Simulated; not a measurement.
The calculation used DFT PBE, scalar-relativistic, plane waves, PAW. Settings: cutoff 420 eV, Γ-centred meshes spaced at most about 0.3 Å⁻¹ (2π included), Gaussian smearing. No spin polarisation.

These are static total energies at zero pressure.

Compare these two cells of KBr, each relaxed at this level.

A.

```yaml
crystal:
  lattice:
    - [0.00000, 3.35272, 3.35272]
    - [3.35272, 0.00000, 3.35272]
    - [3.35272, 3.35272, 0.00000]
  atoms:
    - { symbol: K, position: [0.00000, 0.00000, 0.00000] }
    - { symbol: Br, position: [0.50000, 0.50000, 0.50000] }
```

B.

```yaml
crystal:
  lattice:
    - [4.68257, 0.00000, 0.00000]
    - [-2.34129, 4.05523, 0.00000]
    - [0.00000, 0.00000, 15.91374]
  atoms:
    - { symbol: K, position: [0.33333, 0.66667, 0.12313] }
    - { symbol: K, position: [0.66667, 0.33333, 0.62313] }
    - { symbol: K, position: [0.33333, 0.66667, 0.37687] }
    - { symbol: K, position: [0.66667, 0.33333, 0.87687] }
    - { symbol: Br, position: [0.00000, 0.00000, 0.00000] }
    - { symbol: Br, position: [0.00000, 0.00000, 0.50000] }
    - { symbol: Br, position: [0.33333, 0.66667, 0.75000] }
    - { symbol: Br, position: [0.66667, 0.33333, 0.25000] }
```

Question: Which would you expect to be lower, and how large is the difference?

Answer: A is lower, by 13 meV/atom. A has the rock salt type, space group Fm-3m (No. 225), 37.7 Å³/atom and a gap of 4.31 eV on its mesh; B has space group P6_3/mmc (No. 194), 37.8 Å³/atom and a gap of 4.25 eV. Counting Br atoms around K (those within 1.25 times the shortest such distance or 1.15 times the sum of covalent radii), A and B both have K 6. Origin: A, reached from a cell as deposited in COD, among other starts; B, invented.

Kohn–Sham gaps at this level usually fall short of measured ones. Cells relaxed within their symmetry can be saddle points.
